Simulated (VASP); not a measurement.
# A slab model of the (0 0 1) face of YSi2Ru2, part 2 of 4

How does the (0 0 1) face of YSi2Ru2 behave as a surface? The start is a cell from a database of measured crystal structures.

VASP 6.6.1; PBE, spin-polarised, with small moments to start from; plane waves and PAW (Si, Y_sv, Ru).

So far: The starting structure; Surface relaxation.

The database entry behind the starting cell has ideal inner coordinates that were not refined, so it need not match the best structure at ambient conditions.

**2. Surface relaxation (continued)**

OUTCAR, selected parts (step 2):

```text
ion  position               nearest neighbor table
   1  0.000  0.000  0.279-   2 2.38   7 3.17   7 3.17   7 3.17   7 3.17
   2  0.000  0.000  0.367-   1 2.38  10 2.40  11 2.40  10 2.40  11 2.40   7 3.17   7 3.17   7 3.17
                             7 3.17   8 3.58
   3  0.500  0.500  0.456-   4 2.38  10 2.40  11 2.40  11 2.40  10 2.40   8 3.17   8 3.17   8 3.17
                             8 3.17   7 3.58
   4  0.500  0.500  0.544-   3 2.38  12 2.40  13 2.40  12 2.40  13 2.40   8 3.17   8 3.17   8 3.17
                             8 3.17   9 3.58
   5  0.000  0.000  0.633-   6 2.38  12 2.40  13 2.40  13 2.40  12 2.40   9 3.17   9 3.17   9 3.17
                             9 3.17   8 3.58
   6  0.000  0.000  0.721-   5 2.38   9 3.17   9 3.17   9 3.17   9 3.17
   7  0.500  0.500  0.323-  10 3.16  11 3.16  11 3.16  10 3.16   1 3.17   1 3.17   1 3.17   1 3.17
                             2 3.17   2 3.17   2 3.17   2 3.17   3 3.58
   8  0.000  0.000  0.500-  10 3.16  11 3.16  12 3.16  13 3.16  10 3.16  13 3.16  11 3.16  12 3.16
                             3 3.17   4 3.17   3 3.17   4 3.17   3 3.17   4 3.17   3 3.17   4 3.17
   9  0.500  0.500  0.677-  12 3.16  13 3.16  12 3.16  13 3.16   6 3.17   6 3.17   6 3.17   6 3.17
                             5 3.17   5 3.17   5 3.17   5 3.17   4 3.58
  10  0.000  0.500  0.411-   3 2.40   3 2.40   2 2.40   2 2.40  11 2.94  11 2.94  11 2.94  11 2.94
                             8 3.16   8 3.16   7 3.16   7 3.16
  11  0.500  0.000  0.411-   3 2.40   3 2.40   2 2.40   2 2.40  10 2.94  10 2.94  10 2.94  10 2.94
                             8 3.16   8 3.16   7 3.16   7 3.16
  12  0.500  0.000  0.589-   4 2.40   4 2.40   5 2.40   5 2.40  13 2.94  13 2.94  13 2.94  13 2.94
                             8 3.16   8 3.16   9 3.16   9 3.16
  13  0.000  0.500  0.589-   4 2.40   4 2.40   5 2.40   5 2.40  12 2.94  12 2.94  12 2.94  12 2.94
                             8 3.16   8 3.16   9 3.16   9 3.16

  LATTYP: Found a simple tetragonal cell.
 ALAT       =     4.1557000000
 C/A-ratio  =     6.4781805713

 Subroutine GETGRP returns: Found 16 space group operations
 (whereof 16 operations were pure point group operations)

The static configuration has the point symmetry D_4h.

 Found      6 irreducible k-points:

   k-points           NKPTS =      6   k-points in BZ     NKDIM =      6   number of bands    NBANDS=     64

   dimension x,y,z NGX =    18 NGY =   18 NGZ =  120
   dimension x,y,z NGXF=    36 NGYF=   36 NGZF=  240

   ENCUT  =  300.0 eV  22.05 Ry    4.70 a.u.   5.87  5.87 38.02*2*pi/ulx,y,z

   NELECT =      89.0000    total number of electrons

 k-points in reciprocal lattice and weights: Automatic mesh
   0.00000000  0.00000000  0.00000000       0.040
   0.20000000  0.00000000  0.00000000       0.160
   0.40000000  0.00000000  0.00000000       0.160
   0.20000000  0.20000000  0.00000000       0.160
   0.40000000  0.20000000  0.00000000       0.320
   0.40000000  0.40000000  0.00000000       0.160

 dipolmoment           0.000000      0.000000     -0.021913 electrons x Angstroem

 average (electrostatic) potential at core
       1 -87.5243       2 -87.2914       3 -87.3950       4 -87.3544       5 -87.3077
       6 -87.4139       7 -39.3793       8 -39.1492       9 -39.4955      10 -66.2317
      11 -66.2317      12 -66.2481      13 -66.2481

 E-fermi :   1.3437

 spin component 1
 k-point     1 :       0.0000    0.0000    0.0000
  band No.  band energies     occupation
    ...
     35       0.6611      1.00000
     36       0.9920      1.00000
     37       1.2515      0.90397
     38       1.2515      0.90397
     39       1.2904      0.77470
     40       1.4500      0.06650
     41       1.5646      0.00089
     42       1.6144      0.00006
     43       1.6144      0.00006
     44       1.9303      0.00000
    ...

 k-point     2 :       0.2000    0.0000    0.0000
  band No.  band energies     occupation
    ...
     39       0.8187      1.00000
     40       0.8735      1.00000
     41       0.9839      1.00000
     42       1.0812      0.99990
     43       1.1887      0.98581
     44       1.5547      0.00142
     45       1.7098      0.00000
     46       1.8924      0.00000
     47       1.9836      0.00000
     48       2.8127      0.00000
    ...

 k-point     3 :       0.4000    0.0000    0.0000
  band No.  band energies     occupation
    ...
     41       0.2801      1.00000
     42       0.5878      1.00000
     43       0.8357      1.00000
     44       1.0526      0.99998
     45       1.3128      0.66938
     46       1.8468      0.00000
     47       2.3513      0.00000
     48       2.3765      0.00000
     49       3.0509      0.00000
     50       3.1866      0.00000
    ...

 k-point     4 :       0.2000    0.2000    0.0000
  band No.  band energies     occupation
    ...
     40       0.6531      1.00000
     41       0.8147      1.00000
     42       0.8875      1.00000
     43       1.1194      0.99925
     44       1.2682      0.85732
     45       1.5328      0.00375
     46       2.0322      0.00000
     47       2.1653      0.00000
     48       2.5578      0.00000
     49       3.1125      0.00000
    ...

 k-point     5 :       0.4000    0.2000    0.0000
  band No.  band energies     occupation
    ...
     41       0.4282      1.00000
     42       0.5456      1.00000
     43       0.6902      1.00000
     44       0.9542      1.00000
     45       1.1025      0.99968
     46       1.8721      0.00000
     47       2.0218      0.00000
     48       2.1100      0.00000
     49       2.6854      0.00000
     50       3.2602      0.00000
    ...

 k-point     6 :       0.4000    0.4000    0.0000
  band No.  band energies     occupation
    ...
     44       0.8058      1.00000
     45       0.8703      1.00000
     46       1.2425      0.92389
     47       1.3371      0.53714
     48       1.3468      0.48275
     49       1.7401      0.00000
     50       3.2440      0.00000
     51       3.3043      0.00000
     52       3.4446      0.00000
     53       3.4669      0.00000
    ...

  Total       -3.9033387     -3.9033387     -1.8103616      0.0000000      0.0000000      0.0000000
  in kB      -13.4512053    -13.4512053     -6.2386455      0.0000000      0.0000000      0.0000000
  external PRESSURE =     -11.0470187 kB  Pullay stress =       0.0000000 kB

  energy-cutoff  :      300.00
  volume of cell :      464.93
      direct lattice vectors                 reciprocal lattice vectors
     4.155700000  0.000000000  0.000000000     0.240633347  0.000000000  0.000000000
     0.000000000  4.155700000  0.000000000     0.000000000  0.240633347  0.000000000
     0.000000000  0.000000000 26.921375000     0.000000000  0.000000000  0.037145205

 POSITION                                       TOTAL-FORCE (eV/Angst)
 -----------------------------------------------------------------------------------
      0.00000      0.00000      7.50000        -0.000000      0.000000      0.388881
      0.00000      0.00000      9.88427        -0.000000      0.000000      0.172162
      2.07785      2.07785     12.26855        -0.000000      0.000000     -0.566940
      2.07785      2.07785     14.74522        -0.000000      0.000000     -0.009702
      0.00000      0.00000     17.01734        -0.000000      0.000000     -0.027494
      0.00000      0.00000     19.36019         0.000000      0.000000      0.023252
      2.07785      2.07785      8.69214         0.000000      0.000000     -0.404214
      0.00000      0.00000     13.48272        -0.000000      0.000000      0.017881
      2.07785      2.07785     18.41062        -0.000000      0.000000      0.008563
      0.00000      2.07785     11.07641        -0.000000     -0.000000      0.213145
      2.07785      0.00000     11.07641        -0.000000      0.000000      0.213145
      2.07785      0.00000     15.87245        -0.000000      0.000000     -0.014340
      4.15570      2.07785     15.87245        -0.000000     -0.000000     -0.014340
 -----------------------------------------------------------------------------------
    total drift:                                0.000000      0.000000     -0.081882

  FREE ENERGIE OF THE ION-ELECTRON SYSTEM (eV)
  ---------------------------------------------------
  free  energy   TOTEN  =       -96.5054001998 eV

  energy  without entropy=      -96.4652018234  energy(sigma->0) =      -96.48530101

 reached required accuracy - stopping structural energy minimisation

 vacuum level on the upper side and lower side of the slab         6.038         6.243

 total charge
# of ion       s       p       d       f       tot
--------------------------------------------------
    1        0.847   0.753   0.000   0.000   1.600
    2        0.750   0.931   0.000   0.000   1.681
    3        0.756   0.927   0.000   0.000   1.683
    4        0.758   0.940   0.000   0.000   1.699
    5        0.754   0.937   0.000   0.000   1.691
    6        0.832   0.798   0.000   0.000   1.631
    7        2.179   6.280   0.884   0.030   9.373
    8        2.182   6.343   0.915   0.043   9.484
    9        2.171   6.265   0.869   0.026   9.331
   10        0.571   0.713   6.886   0.000   8.170
   11        0.571   0.713   6.886   0.000   8.170
   12        0.577   0.725   6.921   0.000   8.223
   13        0.577   0.725   6.921   0.000   8.223
--------------------------------------------------
tot         13.524  27.051  30.283   0.100  70.958

 magnetization (x)
# of ion       s       p       d       f       tot
--------------------------------------------------
    1       -0.000  -0.000   0.000   0.000  -0.000
    2        0.000  -0.000   0.000   0.000   0.000
    3        0.000  -0.000   0.000   0.000  -0.000
    4        0.000  -0.000   0.000   0.000  -0.000
    5        0.000  -0.000   0.000   0.000  -0.000
    6        0.000  -0.000   0.000   0.000  -0.000
    7       -0.000  -0.000  -0.000  -0.000  -0.000
    8        0.000  -0.000  -0.000  -0.000  -0.000
    9       -0.000  -0.000  -0.000  -0.000  -0.000
   10       -0.000  -0.000  -0.000   0.000  -0.000
   11       -0.000  -0.000  -0.000   0.000  -0.000
   12        0.000  -0.000   0.000   0.000  -0.000
   13        0.000  -0.000   0.000   0.000  -0.000
--------------------------------------------------
tot          0.000  -0.000  -0.000  -0.000  -0.000

[... 6 further parts left out ...]
```

CONTCAR:

```
Y3Si6Ru4
   1.00000000000000
     4.1557000000000004    0.0000000000000000    0.0000000000000000
     0.0000000000000000    4.1557000000000004    0.0000000000000000
     0.0000000000000000    0.0000000000000000   26.9213750000000012
  Si              Y               Ru
     6     3     4
Selective dynamics
Direct
     0.0000000000000000    0.0000000000000000    0.2785890400000000   F   F   F
     0.0000000000000000    0.0000000000000000    0.3671534200000011   F   F   F
     0.5000000000000000    0.5000000000000000    0.4557178100000030   F   F   F
     0.5000000000000000    0.5000000000000000    0.5477142939467097   T   T   T
     0.0000000000000000    0.0000000000000000    0.6321124851813209   T   T   T
     0.0000000000000000    0.0000000000000000    0.7191383262335056   T   T   T
     0.5000000000000000    0.5000000000000000    0.3228712299999970   F   F   F
     0.0000000000000000    0.0000000000000000    0.5008182979274695   T   T   T
     0.5000000000000000    0.5000000000000000    0.6838664346193342   T   T   T
     0.0000000000000000    0.5000000000000000    0.4114356199999989   F   F   F
     0.5000000000000000    0.0000000000000000    0.4114356199999989   F   F   F
     0.5000000000000000    0.0000000000000000    0.5895854734932879   T   T   T
     1.0000000000000000    0.5000000000000000    0.5895854734932879   T   T   T
```

The run keeps the 8 symmetry operations of its start, so it cannot find a distortion of lower symmetry.

The steps of the relaxation (22 of 26):

```csv
step,energy less that of the first step (eV),largest force (eV/Å)
1,0.0000,1.0071
2,-0.0412,0.4004
3,-0.0552,0.3675
5,-0.0891,0.1470
6,-0.0893,0.1660
7,-0.0929,0.1017
8,-0.0946,0.0854
9,-0.0950,0.0958
11,-0.0951,0.0587
12,-0.0951,0.0542
13,-0.0953,0.0328
14,-0.0955,0.0618
15,-0.0951,0.1200
16,-0.0955,0.0775
18,-0.0960,0.0345
19,-0.0957,0.0701
20,-0.0962,0.0418
21,-0.0961,0.0547
22,-0.0962,0.0456
24,-0.0961,0.0456
25,-0.0962,0.0322
26,-0.0963,0.0275
```

The atoms that moved most (Å):

```csv
atom,dx,dy,dz,length
Y9,0.000,0.000,0.181,0.181
Si4,0.000,0.000,0.092,0.092
Si6,0.000,0.000,-0.061,0.061
Ru12,0.000,0.000,0.027,0.027
Ru13,0.000,0.000,0.027,0.027
Y8,0.000,0.000,0.022,0.022
Si5,0.000,0.000,-0.020,0.020
```

The relaxed structure:

```xyz
13
Lattice="4.1557 0.0000 0.0000 0.0000 4.1557 0.0000 0.0000 0.0000 26.9214" Properties=species:S:1:pos:R:3
Si    0.0000    0.0000    7.5000
Si    0.0000    0.0000    9.8843
Si    2.0779    2.0779   12.2686
Si    2.0779    2.0779   14.7452
Si    0.0000    0.0000   17.0173
Si    0.0000    0.0000   19.3602
Y     2.0779    2.0779    8.6921
Y     0.0000    0.0000   13.4827
Y     2.0779    2.0779   18.4106
Ru    0.0000    2.0779   11.0764
Ru    2.0779    0.0000   11.0764
Ru    2.0779    0.0000   15.8725
Ru    0.0000    2.0779   15.8725
```

Numbers from this step:

```yaml
electronic_cycles: 219
electrons: 89
free_energy_toten: -96.5054 eV
energy_at_zero_smearing: -96.4853 eV
fermi_energy: 1.344 eV
moment_of_the_cell_from_the_last_line_of_the_log: 0 μB
labelled_metallic_from_the_levels_on_this_mesh: yes
dipole_moment: 0, 0, -0.02191 e·Å
```

The spin moment in the PAW sphere vanishes on all atoms.

The run ended after 26 ionic steps, 0.096 eV below its first step, once the forces on the free atoms met EDIFFG = -0.03.

Only the dipole across the slab is computed (IDIPOL = 3); zeros along the plane are no results.

VASP counts the dipole in electrons times Å, so a positive number points the physical dipole along −c.

**3. Potential and states of the slab**

A static run writes the electrostatic potential without exchange and correlation (LVHAR), which is flat in the vacuum and gives the level to count from. The dipole correction cancels the field that unlike faces would set up across the vacuum.

The input, INCAR:

```
SYSTEM = Y3Si6Ru4
PREC = Normal
ENCUT = 300
EDIFF = 1E-06
NELM = 120
ISMEAR = 0
SIGMA = 0.1
LREAL = Auto
ALGO = Fast
GGA = PE
NBANDS = 81
ISPIN = 2
MAGMOM = 0.6 0.6 0.6 0.6 0.6 0.6 0.6 0.6 0.6 0.6 0.6 0.6 0.6
LMAXMIX = 4
LORBIT = 11
LWAVE = .TRUE.
LCHARG = .TRUE.
IDIPOL = 3
LDIPOL = .TRUE.
DIPOL = 0.5 0.5 0.501
LVHAR = .TRUE.
LVACPOTAV = .TRUE.
LELF = .TRUE.
NEDOS = 1500
```

The input, POSCAR:

```
Y3Si6Ru4
1.0
    4.1557000000      0.0000000000      0.0000000000
    0.0000000000      4.1557000000      0.0000000000
    0.0000000000      0.0000000000     26.9213750000
Si Y Ru
6 3 4
Direct
    0.0000000000      0.0000000000      0.2785890400
    0.0000000000      0.0000000000      0.3671534200
    0.5000000000      0.5000000000      0.4557178100
    0.5000000000      0.5000000000      0.5477142939
    0.0000000000      0.0000000000      0.6321124852
    0.0000000000      0.0000000000      0.7191383262
    0.5000000000      0.5000000000      0.3228712300
    0.0000000000      0.0000000000      0.5008182979
    0.5000000000      0.5000000000      0.6838664346
    0.0000000000      0.5000000000      0.4114356200
    0.5000000000      0.0000000000      0.4114356200
    0.5000000000      0.0000000000      0.5895854735
    0.0000000000      0.5000000000      0.5895854735
```

The input, KPOINTS:

```
Automatic mesh
0
Gamma
5 5 1
0 0 0
```

Potentials, in the order of the species: Si, Y_sv and Ru (PBE family, release 64).

Run with:

```console
$ mpirun -np 4 vasp_std
```

The program printed:

```text
[banner, memory and clock lines left out]
running    4 mpi-ranks, on    1 nodes
 distrk:  each k-point on    4 cores,    1 groups
 distr:  one band on    1 cores,    4 groups

 POSCAR found type information on POSCAR SiY Ru
 POSCAR found :  3 types and      13 ions
 LDA part: xc-table for (Slater+PW92), standard interpolation
|                                                                             |
|           W    W    AA    RRRRR   N    N  II  N    N   GGGG   !!!           |
|           W    W   A  A   R    R  NN   N  II  NN   N  G    G  !!!           |
|           W    W  A    A  R    R  N N  N  II  N N  N  G       !!!           |
|           W WW W  AAAAAA  RRRRR   N  N N  II  N  N N  G  GGG   !            |
|           WW  WW  A    A  R   R   N   NN  II  N   NN  G    G                |
|           W    W  A    A  R    R  N    N  II  N    N   GGGG   !!!           |
|                                                                             |
|     The number of bands has been changed from the values supplied in        |
|     The orbitals not found in the WAVECAR file will be initialized with     |
|     random numbers, which is usually adequate. For correlated               |
|     calculations, however, you should redo the groundstate calculation.     |
|     I found NBANDS = 81. Now, NBANDS = 84.                                  |
|                                                                             |

 POSCAR, INCAR and KPOINTS ok, starting setup
 FFT: planning ... GRIDC
 FFT: planning ... GRID_SOFT
 FFT: planning ... GRID
 WAVECAR not read
 entering main loop
       N       E                     dE             d eps       ncg     rms          rms(c)
DAV:   1     0.353966187631E+03    0.35397E+03   -0.27683E+04  2160   0.598E+02
DAV:   2    -0.711714255408E+02   -0.42514E+03   -0.40218E+03  2312   0.188E+02
DAV:   3    -0.992257079761E+02   -0.28054E+02   -0.27459E+02  2880   0.388E+01
DAV:   4    -0.102702381757E+03   -0.34767E+01   -0.34331E+01  3640   0.993E+00
DAV:   5    -0.102847454663E+03   -0.14507E+00   -0.14504E+00  2808   0.183E+00    0.495E+01
RMM:   6    -0.979964489647E+02    0.48510E+01   -0.67188E+00  2580   0.580E+00    0.318E+01
RMM:   7    -0.163930833306E+03   -0.65934E+02   -0.16583E+01  3044   0.875E+00    0.439E+01
RMM:   8    -0.157131522998E+03    0.67993E+01   -0.19036E+01  3126   0.777E+00    0.420E+01
RMM:   9    -0.100498371627E+03    0.56633E+02   -0.50151E+00  2530   0.452E+00    0.156E+01
RMM:  10    -0.945511525427E+02    0.59472E+01   -0.26125E+00  2715   0.361E+00    0.882E+00
RMM:  11    -0.948240155204E+02   -0.27286E+00   -0.40396E-01  2970   0.154E+00    0.691E+00
RMM:  12    -0.954578535735E+02   -0.63384E+00   -0.24775E-01  2989   0.107E+00    0.737E+00
RMM:  13    -0.947749365745E+02    0.68292E+00   -0.16876E-01  2805   0.990E-01    0.421E+00
RMM:  14    -0.949095333505E+02   -0.13460E+00   -0.81409E-02  3008   0.639E-01    0.280E+00
RMM:  15    -0.952858677308E+02   -0.37633E+00   -0.16920E-01  3128   0.757E-01    0.200E+00
RMM:  16    -0.954287862682E+02   -0.14292E+00   -0.43233E-02  3172   0.426E-01    0.168E+00
RMM:  17    -0.958487313225E+02   -0.41995E+00   -0.14835E-01  3169   0.640E-01    0.182E+00
RMM:  18    -0.959947729594E+02   -0.14604E+00   -0.10603E-01  2947   0.527E-01    0.124E+00
RMM:  19    -0.960747244901E+02   -0.79952E-01   -0.34379E-02  2933   0.298E-01    0.111E+00
RMM:  20    -0.961830069609E+02   -0.10828E+00   -0.40831E-02  2970   0.305E-01    0.790E-01
RMM:  21    -0.962439834607E+02   -0.60976E-01   -0.20647E-02  2980   0.247E-01    0.365E-01
RMM:  22    -0.962895411167E+02   -0.45558E-01   -0.40322E-03  2922   0.123E-01    0.322E-01
RMM:  23    -0.963450180140E+02   -0.55477E-01   -0.49901E-03  2973   0.122E-01    0.221E-01
RMM:  24    -0.963821501324E+02   -0.37132E-01   -0.16146E-03  2921   0.716E-02    0.147E-01
RMM:  25    -0.964093429760E+02   -0.27193E-01   -0.97646E-04  3048   0.500E-02    0.160E-01
RMM:  26    -0.964400340767E+02   -0.30691E-01   -0.14759E-03  2998   0.574E-02    0.893E-02
RMM:  27    -0.964608016229E+02   -0.20768E-01   -0.11203E-03  2995   0.477E-02    0.759E-02
RMM:  28    -0.964957691966E+02   -0.34968E-01   -0.15557E-03  3053   0.415E-02    0.638E-02
RMM:  29    -0.965030407256E+02   -0.72715E-02   -0.18859E-04  2955   0.203E-02    0.561E-02
RMM:  30    -0.965043875487E+02   -0.13468E-02   -0.49502E-05  2850   0.114E-02    0.380E-02
RMM:  31    -0.965049536701E+02   -0.56612E-03   -0.14896E-05  2730   0.611E-03    0.258E-02
RMM:  32    -0.965052618943E+02   -0.30822E-03   -0.52331E-06  2579   0.397E-03    0.146E-02
RMM:  33    -0.965053270349E+02   -0.65141E-04   -0.30221E-06  2485   0.316E-03    0.495E-03
RMM:  34    -0.965053691193E+02   -0.42084E-04   -0.15646E-06  2329   0.217E-03    0.398E-03
RMM:  35    -0.965053942788E+02   -0.25160E-04   -0.87379E-07  2107   0.161E-03    0.410E-03
RMM:  36    -0.965053979989E+02   -0.37200E-05   -0.31352E-07  1819   0.974E-04    0.296E-03
RMM:  37    -0.965054026200E+02   -0.46211E-05   -0.12607E-07  1581   0.735E-04    0.207E-03
RMM:  38    -0.965054048550E+02   -0.22350E-05   -0.76414E-08  1487   0.629E-04    0.134E-03
RMM:  39    -0.965054053211E+02   -0.46606E-06   -0.26881E-08  1240   0.511E-04
|                                                                             |
|           W    W    AA    RRRRR   N    N  II  N    N   GGGG   !!!           |
|           W    W   A  A   R    R  NN   N  II  NN   N  G    G  !!!           |
|           W    W  A    A  R    R  N N  N  II  N N  N  G       !!!           |
|           W WW W  AAAAAA  RRRRR   N  N N  II  N  N N  G  GGG   !            |
|           WW  WW  A    A  R   R   N   NN  II  N   NN  G    G                |
|           W    W  A    A  R    R  N    N  II  N    N   GGGG   !!!           |
|                                                                             |
|     Did not find any points to average over, which means that no vacuum     |
|     field-free region was found. Please increase the size of  your cell     |
|     in the dimension of the dipole correction to obtain accurate            |
|     workfunction values.                                                    |
|                                                                             |

   1 F= -.96505405E+02 E0= -.96485311E+02  d E =-.401881E-01  mag=    -0.0002
 writing wavefunctions
```

It took 41 s on 4 MPI ranks of Intel Xeon 6975P-C (Granite Rapids), shared host; peak memory 0.7 GiB; 2.7 min of CPU time.

(Continued in part 3 of 4.)

[Lines on the potential files, build, host, timing and source positions are cut from VASP's logs without a mark.]

[Logs are printed without paths, hosts, clocks, repeated set-up lines and the standing remarks that a program may print on its own settings, such as how far it seeks lower states.]

[Hosts, paths, dates, database ids (printed as entryN), source tags and the programs' standing remarks are cut or masked in the printed files.]

[In band tables of VASP the shares of atoms and orbitals are scaled to a sum of 1 inside the atoms' spheres.]

[Runs that stopped without an error message from VASP are left out.]
